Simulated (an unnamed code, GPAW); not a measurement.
# BaMg2Sb2 with GLLB-SC from a Python script

These are simulated results from GPAW 26.7.0, not measurements. The cell was built from a prototype and was relaxed with r2SCAN in plane waves (unnamed code). It may be hypothetical. All runs are without spin polarisation.

Space group P-3m1 (No. 164), trigonal; a = 4.791 Å, c = 8.191 Å in the conventional setting, 32.56 Å³ an atom. Ba has 6 Sb at 3.54 Å; Mg has 4 Sb at 2.90 Å; Sb has 4 Mg at 2.90 Å and 3 Ba at 3.54 Å.

GLLB-SC is a model potential. Its fundamental gap is the Kohn-Sham gap plus a derivative discontinuity, which the script evaluates at the band edges among the listed k points. Its total energy isn't variational and serves nothing here.

Input script:

```python
import json
from ase import Atoms
from gpaw import GPAW, PW, FermiDirac

atoms = Atoms(['Ba', 'Mg', 'Mg', 'Sb', 'Sb'],
              cell=[[4.79093524, 0.0, 0.0], [-2.39546762, 4.14907162, 0.0], [0.0, 0.0, 8.19082973]],
              scaled_positions=[[0.0, 0.0, 0.0], [0.333333333, 0.666666667, 0.62322328], [0.666666667, 0.333333333, 0.37677672], [0.333333333, 0.666666667, 0.269324651], [0.666666667, 0.333333333, 0.730675349]],
              pbc=True)
calc = GPAW(mode=PW(400), xc='GLLBSC', kpts={'size': (6, 6, 2), 'gamma': True},
            occupations=FermiDirac(0.02), maxiter=100, legacy_gpaw=True, txt='gpaw.txt')
atoms.calc = calc
res = {'energy': atoms.get_potential_energy(force_consistent=True)}
res['electrons'] = calc.get_number_of_electrons()
res['k'] = calc.get_ibz_k_points().tolist()
res['levels'] = [calc.get_eigenvalues(kpt=i).tolist() for i in range(len(res['k']))]
points = [[0.0, 0.0, 0.0], [0.5, 0.0, 0.0], [0.333333, 0.333333, 0.0], [0.0, 0.0, 0.5], [0.5, 0.0, 0.5], [0.333333, 0.333333, 0.5], [0.0, 0.5, 0.0], [0.0, 0.0, 0.05]]
bands = calc.fixed_density(kpts=points, symmetry='off', nbands=round(res['electrons']) // 2 + 6, convergence={'bands': -2}, txt='bands.txt')
res['points'] = [bands.get_eigenvalues(kpt=i).tolist() for i in range(len(points))]
homo, lumo = bands.get_homo_lumo()
potential = calc.hamiltonian.xc.response.calculate_discontinuity_potential(homo, lumo)
res['discontinuity'] = bands.hamiltonian.xc.response.calculate_discontinuity(potential)
json.dump(res, open('results.json', 'w'))
print('free energy (eV):', round(res['energy'], 5))
```

Command: `python run.py`.

The log gpaw.txt, trimmed of paths, versions and times, then the last line on the terminal. An iter line gives the energy in eV and the logarithms of the changes of orbitals (plane waves alone) and density (c: converged):

```
___ ___ ___ _ _ _
 |   |   |_  | | | |

 | | | | | . | | | |

 |__ |  _|___|_____|  26.7.0
 |___|_|

Input parameters:
  kpts: {gamma: True,
         size: (6, 6, 2)}
  maxiter: 100
  mode: {ecut: 400.0,
         name: pw}
  occupations: {fixmagmom: False,
                name: fermi-dirac,
                width: 0.02}
  xc: GLLBSC

System changes: positions, numbers, cell, pbc, initial_charges, initial_magmoms

Initialize ...

species:
  Ba:
    name:    Barium
    Z:       56.0
    valence: 10
    core:    46
    charge:  0.0  # [|e|]
    compensation charges:
      type: gauss
      rc: 0.37  # [Å]
      lmax: 2
    cutoffs:
      filter: 2.06  # [Å]
      core: 2.33  # [Å]
    projectors
    | kind |    occ | energy [eV] | rcut [Å] |

    |------|--------|-------------|----------|

    |   5s |  2.000 |     -33.195 |    1.164 |

    |   6s |  2.000 |      -4.543 |    1.164 |

    |   5p |  6.000 |     -18.426 |    1.164 |

    |    p |        |       0.000 |    1.164 |

    |    d |        |       0.000 |    1.164 |

    |    d |        |      27.211 |    1.164 |

    Using partial waves for Ba as LCAO basis

  Mg:
    name:    Magnesium
    Z:       12.0
    valence: 10
    core:    2
    charge:  0.0  # [|e|]
    compensation charges:
      type: gauss
      rc: 0.33  # [Å]
      lmax: 2
    cutoffs:
      filter: 1.86  # [Å]
      core: 0.54  # [Å]
    projectors
    | kind |    occ | energy [eV] | rcut [Å] |

    |------|--------|-------------|----------|

    |   2s |  2.000 |     -81.998 |    1.090 |

    |   3s |  2.000 |      -6.877 |    1.090 |

    |   2p |  6.000 |     -48.239 |    1.085 |

    |   3p |  0.000 |      -3.605 |    1.085 |

    |    d |        |       0.000 |    1.037 |

    Using partial waves for Mg as LCAO basis

  Sb:
    name:    Antimony
    Z:       51.0
    valence: 15
    core:    36
    charge:  0.0  # [|e|]
    compensation charges:
      type: gauss
      rc: 0.36  # [Å]
      lmax: 2
    cutoffs:
      filter: 2.23  # [Å]
      core: 2.23  # [Å]
    projectors
    | kind |    occ | energy [eV] | rcut [Å] |

    |------|--------|-------------|----------|

    |   5s |  2.000 |     -14.453 |    1.154 |

    |   5p |  3.000 |      -6.823 |    1.233 |

    |   4d | 10.000 |     -35.067 |    1.196 |

    |    s |        |      12.758 |    1.154 |

    |    p |        |      20.389 |    1.233 |

    |    d |        |      -7.855 |    1.196 |

    Using partial waves for Sb as LCAO basis

Reference energy: -584474.138136  # eV

Spin-paired calculation

Convergence criteria:
 Maximum [total energy] change in last 3 cyles: 0.0005 eV / valence electron
 Maximum integral of absolute [dens]ity change: 0.0001 electrons / valence electron
 Maximum integral of absolute [eigenst]ate change: 4e-08 eV^2 / valence electron
 Maximum number of scf [iter]ations: 100
 (Square brackets indicate name in SCF output, whereas a 'c' in
 the SCF output indicates the quantity has converged.)

Symmetries present (total): 4

  ( 1  0  0)  ( 1  0  0)  (-1  0  0)  (-1  0  0)
  ( 0  1  0)  (-1 -1  0)  ( 1  1  0)  ( 0 -1  0)
  ( 0  0  1)  ( 0  0 -1)  ( 0  0  1)  ( 0  0 -1)

72 k-points: 6 x 6 x 2 Monkhorst-Pack grid + [1/12,1/12,1/4]
26 k-points in the irreducible part of the Brillouin zone
       k-points in crystal coordinates                weights
   0:     0.00000000    0.00000000    0.00000000          1/72
   1:     0.00000000    0.00000000    0.50000000          1/72
   2:     0.00000000    0.16666667    0.00000000          2/72
   3:     0.00000000    0.16666667    0.50000000          2/72
   4:     0.00000000    0.33333333    0.00000000          2/72
   5:     0.00000000    0.33333333    0.50000000          2/72
   6:     0.00000000    0.50000000    0.00000000          1/72
   7:     0.00000000    0.50000000    0.50000000          1/72
   8:     0.16666667    0.00000000    0.00000000          4/72
   9:     0.16666667    0.00000000    0.50000000          4/72
          ...
  25:     0.50000000    0.50000000    0.50000000          2/72

Wave functions: Plane wave expansion
  Cutoff energy: 400.000 eV
  Number of coefficients (min, max): 2936, 2988
  Pulay-stress correction: 0.000000 eV/Ang^3 (de/decut=0.000000)
  Using FFTW library
  ScaLapack parameters: grid=1x1, blocksize=None
  Wavefunction extrapolation:
    Improved wavefunction reuse through dual PAW basis

Occupation numbers: Fermi-Dirac:
  width: 0.0200  # eV

Eigensolver
   Davidson(niter=2)

Densities:
  Coarse grid: 24*24*40 grid
  Fine grid: 48*48*80 grid
  Total Charge: 0.000000

Density mixing:
  Method: separate
  Backend: msr1
  Linear mixing parameter: 0.05
  old densities: 10
  Width of damping distribution: 1.1
  Damping of long wavelength oscillations: 20

Hamiltonian:
  XC and Coulomb potentials evaluated on a 48*48*80 grid
  Using the GLLBSC Exchange-Correlation functional
  External potential:
    NoExternalPotential

XC parameters: GLLBSC functional being used consists of
  -----------------------------------------------------------------------
  | Weight | Module     | Description                                   |

  -----------------------------------------------------------------------
  |  1.000 | SCREENING  | GGA_X_PBE_SOL with 2 nearest neighbor stencil |

  |  1.000 | RESPONSE   | eps=0.0500 eV                                 |

  |  1.000 | XC         | GGA_C_PBE_SOL with 2 nearest neighbor stencil |

  -----------------------------------------------------------------------

Total number of cores used: 1

Number of atoms: 5
Number of atomic orbitals: 39
Number of bands in calculation: 39
Number of valence electrons: 60
Bands to converge: occupied

... initialized

Initializing position-dependent things.

Density initialized from atomic densities
Creating initial wave functions:
  39 bands from LCAO basis set
Positions:
   0 Ba     0.000000    0.000000    0.000000    ( 0.0000,  0.0000,  0.0000)
   1 Mg    -0.000000    2.766048    5.104716    ( 0.0000,  0.0000,  0.0000)
   2 Mg     2.395468    1.383024    3.086114    ( 0.0000,  0.0000,  0.0000)
   3 Sb    -0.000000    2.766048    2.205992    ( 0.0000,  0.0000,  0.0000)
   4 Sb     2.395468    1.383024    5.984837    ( 0.0000,  0.0000,  0.0000)

Unit cell:
           periodic     x           y           z      points  spacing
  1. axis:    yes    4.790935    0.000000    0.000000    24     0.1729
  2. axis:    yes   -2.395468    4.149072    0.000000    24     0.1729
  3. axis:    yes    0.000000    0.000000    8.190830    40     0.2048

  Lengths:   4.790935   4.790935   8.190830
  Angles:   90.000000  90.000000 120.000000

Effective grid spacing dv^(1/3) = 0.1919

iter:   1   -21.894294
iter:   2   -23.025049   -0.66  -1.33
iter:   3   -21.156504   -1.27  -1.20
iter:   4   -20.075310   -1.30  -1.54
iter:   5   -19.905212   -2.99  -1.50
iter:   6   -19.602683   -2.31  -1.53
iter:   7   -19.500059   -3.64  -1.74
iter:   8   -19.467567   -3.12  -1.72
iter:   9   -19.474871   -3.53  -1.89
iter:  10   -19.482237c  -2.86  -2.04
iter:  11   -19.475225c  -4.35  -3.38
iter:  12   -19.469895c  -5.21  -3.52
iter:  13   -19.449185c  -5.77  -3.86
iter:  14   -19.460948c  -6.07  -3.78
iter:  15   -19.461300c  -7.53c -4.76c

Converged after 15 iterations.

Energy contributions relative to reference atoms: (reference = -584474.138136)

Kinetic:        +45.899040
Potential:      -37.976734
External:        +0.000000
XC:             -27.403260
Entropy (-ST):   -0.000000
Local:           +0.019655
SIC:             +0.000000
--------------------------
Free energy:    -19.461300
Extrapolated:   -19.461300

GLLBSC response reference energy: 4.23436 eV (from HOMO)

Showing only first 2 kpts
 Kpt  Band  Eigenvalues  Occupancy
  0    28      4.23380    2.00000
  0    29      4.23381    2.00000
  0    30      6.20087    0.00000
  0    31      6.26719    0.00000

  1    28      3.74338    2.00000
  1    29      3.74338    2.00000
  1    30      6.17569    0.00000
  1    31      6.93809    0.00000

Fermi level: 5.01406

Gap: 1.184 eV
Transition (v -> c):
  (s=0, k=0, n=29, [0.00, 0.00, 0.00]) -> (s=0, k=6, n=30, [0.00, 0.50, 0.00])
Direct/indirect transitions are different
Direct gap: 1.967 eV
Transition at: (s=0, k=0, n=29, [0.00, 0.00, 0.00])

free energy (eV): -19.4613
```

The gap in the log is over the mesh alone; results.json adds the listed points. GLLB-SC gives a gap of 1.82 eV (1.184 eV Kohn-Sham over the listed points plus 0.639 eV discontinuity). On the same cell, plane-wave PBE (unnamed code, 6×6×4 k points and the special points) gives a gap of 0.88 eV and r2SCAN a gap of 1.20 eV; on shared hosts these took about 10 and 21 core-seconds on the 5-atom cell. Spin-orbit coupling, left out in all these runs, can cut or reorder the gap by tenths of an eV, up to about 1 eV with Pb or Bi.

Spin-orbit coupling is left out, which matters wherever the heavy atoms make up the band edges.
